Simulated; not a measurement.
## Charge transition levels of Al started on a Si site next to an O vacancy in α-quartz SiO2

Supercell of 71 atoms (a = 9.902 Å, b = 9.902 Å, c = 10.886 Å, α = 90.00°, β = 90.00°, γ = 120.00°), the single k point (¼, ¼, ¼) without its symmetry partners, the program with PAW and plane waves, without spin–orbit coupling. Each charge state was relaxed with PBEsol; other functionals are single points on PBEsol atoms; where several starts ran, each row takes the lowest. The valence top and gap of the host come from its small cell on a dense mesh, with the band extrema sought between the mesh points, lined up by the mean potential. Energies hold the monopole and alignment terms (assumed dielectric constant 4.5) and put the Fermi level at the host's valence top.

PBEsol (host gap 5.72 eV):

| charge | energy less that of q = +2 (eV) | moment (μB) | nearest atoms to the placed atom or the middle of the vacant sites (Å) |
| --- | --- | --- | --- |
| +2 | 0.000 | 1.0 | O 1.70, O 1.71, O 1.74, O 1.97 |
| +1 | -0.992 | 0 (no spin) | O 1.71, O 1.71, O 1.73, O 2.00 |
| 0 | 2.166 | 1.0 | O 1.68, O 1.69, O 1.70, Si 3.06 |
| −1 | 4.472 | 0 (no spin) | O 1.73, O 1.75, O 1.75, Si 2.52 |

Where do the PBEsol transition levels lie? A level (q/q′) is [E(q′) − E(q)]/(q − q′).

Among the charges computed, from the valence top: (+2/+1) at -0.99 eV, below the gap; (+1/−1) at 2.73 eV. The state 0 is never the lowest among those computed.

With a host gap of 7.67 eV, estimate where HSE06 puts the levels of the charges +1, 0, −1.

Among the charges computed, from the valence top: (+1/−1) at 3.81 eV. The state 0 is never the lowest among those computed.

HSE06 (host gap 7.67 eV):

| charge | energy less that of q = +1 (eV) | moment (μB) | nearest atoms to the placed atom or the middle of the vacant sites (Å) |
| --- | --- | --- | --- |
| +1 | 0.000 | 0 (no spin) | O 1.71, O 1.71, O 1.73, O 2.00 |
| 0 | 4.083 | 1.0 | O 1.68, O 1.69, O 1.70, Si 3.06 |
| −1 | 7.629 | 0 (no spin) | O 1.73, O 1.75, O 1.75, Si 2.52 |

By HSE06 the formation energies against the elements at the valence top are 2.40 eV (q = +1), 6.47 eV (q = 0), 10.02 eV (q = −1). Which of these states is stable with the Fermi level 1.92 eV above the valence top?

E(q) + q·E_F gives 4.32 eV (q = +1), 6.47 eV (q = 0), 8.10 eV (q = −1), so q = +1 (charges beyond the list could lie lower).

A level within a few tenths of an eV of an edge may be shallow, or near the edge only because that functional's gap is too small. A cell of this size at one k point can't place a shallow carrier.

Semilocal functionals tend to spread a hole or an electron that a hybrid traps, and a hybrid on PBEsol atoms lacks the distortion that traps it.

Each state relaxed from few starts and may have missed a lower structure; the structure can change with the charge, also beyond the atoms listed.

The alignment term reaches 0.92 eV here, and the levels are uncertain by a good part of that.

A level outside the gap means that one of its two charge states isn't stable for a Fermi level in the gap, in this cell.

The complex behaves as a negative-U centre: both functionals take it directly from +1 to −1 near mid-gap, so the paramagnetic neutral state is unstable against disproportionation into the two charged ones. Electron counting suggests why. Trivalent Al on a Si site takes up one of the two electrons left by the missing oxygen, so the neutral complex keeps a single electron, probably in a dangling hybrid on the neighbouring Si. In the +1 state this orbital is empty, and Al has a fourth, weakly bound O at 2.00 Å. A second added electron allows an Al–Si pair bond, consistent with the contraction of the Al–Si distance from 3.06 Å to 2.52 Å between the neutral and negative states. The energy gained from pairing and relaxation then outweighs the repulsion between the two electrons. The neutral centre could still occur as a metastable product of carrier capture or irradiation. Whether Al and the vacancy bind to each other doesn't follow from these energies, which include neither defect in isolation.

Cost: 17 of the runs behind this needed 0.7 s to 23 min of wall time each (median 56 s), on 2 to 8 threads of Arm Neoverse V2 (where recorded), plus one NVIDIA GB300 GPU for 3 of the runs. For example: PBEsol single point (5 runs), 0.7 to 27 s each on 7 to 8 threads, plus one NVIDIA GB300 GPU for 2 of the runs; PBEsol relaxation (3 runs, 71 atoms), 56 s to 6.2 min each on 7 threads; HSE06 single point (8 runs), 3.9 s to 23 min each on 2 to 8 threads, plus one NVIDIA GB300 GPU for one of the runs. The times give a sense of scale, and aren't a controlled comparison. Some machines were shared, so the times are rough. The program was a development build.
